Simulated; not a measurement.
CdTe built on the wurtzite prototype, relaxed with r2SCAN in a PAW code: it is hexagonal, P6_3mc (No. 186); conventional cell a = 4.634 Å, c = 7.596 Å, 35.32 Å³ an atom. Around Cd lie 4 Te at 2.84 Å; around Te lie 4 Cd at 2.84 Å. It was then strained (epitaxial in the xy plane), atoms relaxed again within the symmetry left. Unstrained, HSE06 gives 1.548 eV (Γ, 6×6×2 mesh), and the band edges keep their places in every row. The normal direction was relaxed to zero stress. Stress is positive in compression. Simulation only: spin-unpolarised, and no claim that this is the phase found in nature.

Axes as in this cell:
```
CELL_PARAMETERS angstrom
4.63411 0.00000 0.00000
-2.31705 4.01326 0.00000
0.00000 0.00000 7.59631
ATOMIC_POSITIONS crystal
Cd 0.33333 0.66667 0.00027
Cd 0.66667 0.33333 0.50027
Te 0.33333 0.66667 0.37473
Te 0.66667 0.33333 0.87473
```

```
strain (%)        ε  ΔE_g, HSE06 (eV)  Δσ_xx, r2SCAN (GPa)
      -4.0  -0.0400            -0.111                +3.10
      -3.0  -0.0300            -0.052                +2.31
      -1.0  -0.0100            +0.000                +0.75
      +0.5  +0.0050            -0.000                -0.34
      +1.0  +0.0100            -0.020                -0.69
      +4.0  +0.0400            -0.259                -2.57
```

**Question.** Fit ΔE_g = a x + b x² to these rows by least squares, with x = ε.

**Answer.** The normal equations take Σx² = 4.325e-03, Σx³ = -2.687e-05, Σx⁴ = 5.951e-06, ΣxΔE = -4.560e-03 and Σx²ΔE = -6.408e-04, and give a = -1.77 eV, b = -115.7 eV; the largest residual is 0.012 eV.

**Question.** Fit the change of σ_xx in the same way.

**Answer.** Δσ_xx = -71.1 x + (170) x² GPa. The slope, 71 GPa, is the biaxial modulus of the film.

**Question.** Predict the withheld row at +3.0 % (x = +0.0300).

**Answer.** ΔE_g ≈ -1.77 × (+0.0300) + (-115.7) × (+0.0300)² = -0.157 eV, and Δσ_xx ≈ -1.98 GPa. The runs give -0.187 eV and -1.96 GPa, off by -0.030 eV and +0.02 GPa. The gap misses by more than the fit's residuals, so the curve isn't a clean parabola there.

Spin-orbit coupling is left out, which matters wherever the heavy atoms make up the band edges.

The meshes of the hybrids are coarse, so their gaps aren't converged to the digits shown.

Wall times with 4 atoms in the input: r2SCAN single point (8 runs), 9 to 27 s each on 2 threads; HSE06 single point (8 runs), 40 s to 6.1 min each on 2 threads, plus one NVIDIA H100 GPU for 4 of the runs. They ran on 2 threads of AMD EPYC 7R13 (Zen 3) or Arm Neoverse N1 (where recorded), plus one NVIDIA H100 GPU for 4 of the runs. Launch command of the longest: `dft run input.yaml --threads 2 --pin off --max-ram 2211MiB --backend cpu --events-out ev --progress --plain --runs-dir out`. Each time covers all that its run computed. Some hosts were shared, and the program was a development build.
